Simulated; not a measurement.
Computed with DFT PBE, scalar-relativistic, plane waves, PAW. Settings: cutoff 420 eV, Γ-centred meshes spaced at most about 0.3 Å⁻¹, and about 0.25 Å⁻¹ or finer for metals (2π included), Gaussian smearing. No spin polarisation.

All energies are static (0 K, no zero-point motion).

Compare these two cells of Zn₂SbO₄, each relaxed at this level.

A.

```yaml
crystal:
  lattice:
    - [0.00000, 4.42669, 4.42669]
    - [4.42669, 0.00000, 4.42669]
    - [4.42669, 4.42669, 0.00000]
  atoms:
    - { symbol: Zn, position: [0.12500, 0.12500, 0.62500] }
    - { symbol: Zn, position: [0.12500, 0.12500, 0.12500] }
    - { symbol: Zn, position: [0.62500, 0.12500, 0.12500] }
    - { symbol: Zn, position: [0.12500, 0.62500, 0.12500] }
    - { symbol: Sb, position: [0.50000, 0.50000, 0.50000] }
    - { symbol: Sb, position: [0.75000, 0.75000, 0.75000] }
    - { symbol: O, position: [0.36666, 0.90003, 0.36666] }
    - { symbol: O, position: [0.90003, 0.36666, 0.36666] }
    - { symbol: O, position: [0.36666, 0.36666, 0.90003] }
    - { symbol: O, position: [0.36666, 0.36666, 0.36666] }
    - { symbol: O, position: [0.34997, 0.88334, 0.88334] }
    - { symbol: O, position: [0.88334, 0.34997, 0.88334] }
    - { symbol: O, position: [0.88334, 0.88334, 0.34997] }
    - { symbol: O, position: [0.88334, 0.88334, 0.88334] }
```

B.

```yaml
crystal:
  lattice:
    - [5.25790, 0.00000, 0.00000]
    - [0.00000, 9.86008, 0.00000]
    - [0.00000, 0.00000, 3.40617]
  atoms:
    - { symbol: Zn, position: [0.98019, 0.67450, 0.50000] }
    - { symbol: Zn, position: [0.01981, 0.32550, 0.50000] }
    - { symbol: Zn, position: [0.51981, 0.17450, 0.50000] }
    - { symbol: Zn, position: [0.48019, 0.82550, 0.50000] }
    - { symbol: Sb, position: [0.50000, 0.50000, 0.00000] }
    - { symbol: Sb, position: [0.00000, 0.00000, 0.00000] }
    - { symbol: O, position: [0.18458, 0.37212, 0.00000] }
    - { symbol: O, position: [0.81542, 0.62788, 0.00000] }
    - { symbol: O, position: [0.35317, 0.61798, 0.50000] }
    - { symbol: O, position: [0.64683, 0.38202, 0.50000] }
    - { symbol: O, position: [0.31542, 0.87212, 0.00000] }
    - { symbol: O, position: [0.68458, 0.12788, 0.00000] }
    - { symbol: O, position: [0.85317, 0.88202, 0.50000] }
    - { symbol: O, position: [0.14683, 0.11798, 0.50000] }
```

**Question.** Which would you expect to be lower, and how large is the difference?

**Answer.** B is lower, by 32 meV/atom. A has the spinel type, space group Fd-3m (No. 227), 12.4 Å³/atom and no gap on its mesh; B has space group Pbam (No. 55), 12.6 Å³/atom and no gap. Counting O atoms around Sb and Zn (those within 1.25 times the shortest such distance or 1.15 times the sum of covalent radii, 1.27 where that leaves under three), A has Zn 6, Sb 4 and B has Zn 4, Sb 6. In A, around Zn lie 6 O at 2.14 Å; Sb is surrounded by 4 O at 2.04 Å; O is surrounded by 1 Sb at 2.04 Å and 3 Zn at 2.14 Å. In B, Zn has 4 O at 1.97–2.15 Å; Sb has 6 O at 2.08–2.20 Å; O on its first site has 2 Zn at 1.97 Å and 1 Sb at 2.08 Å; 1 more site not described. Both come from invented guesses.

These runs have no spin–orbit coupling, which can matter for Sb. Cells relaxed within their symmetry can be saddle points.
